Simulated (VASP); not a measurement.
Crystal: TiBr3.

```
CELL_PARAMETERS angstrom
0.00000 3.87177 3.87177
3.87177 0.00000 3.87177
3.87177 3.87177 0.00000
ATOMIC_POSITIONS crystal
Ti 0.00000 0.00000 0.00000
Br 0.25000 0.25000 0.25000
Br 0.75000 0.75000 0.75000
Br 0.50000 0.50000 0.50000
```

The cell was built by a generator and needn't be a form met in nature.

- Program: VASP 6.6.1
- Task: relaxation of cell and atoms
- Functional: PBE
- Potentials or basis: VASP PAW PBE potentials, release 64 (Ti_sv, Br)
- Cutoff: 520 eV
- k mesh: 4 × 4 × 4
- Occupations: gaussian, width 0.15 eV
- Spin: no spin polarisation

At the start: pressure -7.0 GPa; volume 29.02 Å³/atom.

Question: How do energy, volume and symmetry change on relaxing?

Answer: Over 4 steps the energy falls by 195.5 meV/atom and the volume is 22.20 Å³/atom (-23.5 %); space group Fm-3m (No. 225, to 0.05 Å).

Step by step:
| step | energy change (eV) | largest force (eV/Å) | pressure (GPa) | volume (Å³) |
| --- | --- | --- | --- | --- |
| 1 | 0.0000 | 0.0000 | -7.03 | 116.08 |
| 2 | -0.7089 | 0.0000 | -3.19 | 95.97 |
| 3 | -0.7805 | 0.0000 | -0.57 | 89.98 |
| 4 | -0.7820 | 0.0000 | 0.08 | 88.80 |

Final structure:
```yaml
crystal:
  lattice:
    - [0.00000, 3.54103, 3.54103]
    - [3.54103, 0.00000, 3.54103]
    - [3.54103, 3.54103, 0.00000]
  atoms:
    - { symbol: Ti, position: [0.00000, 0.00000, 0.00000] }
    - { symbol: Br, position: [0.25000, 0.25000, 0.25000] }
    - { symbol: Br, position: [0.75000, 0.75000, 0.75000] }
    - { symbol: Br, position: [0.50000, 0.50000, 0.50000] }
```

Caveat: the volume moved by over 15 % at a fixed basis, so the end points are rough; an odd number of electrons without spin polarisation forces a metal; a magnetic or distorted state may lie lower.

Timing: the PBE cell relaxation behind this (4 atoms in its input) took 78 s on one MPI rank of Intel Xeon Platinum 8488C (Sapphire Rapids). Command: `mpirun -np 1 vasp_std > vasp.out`. The host was shared, so the time is rough.
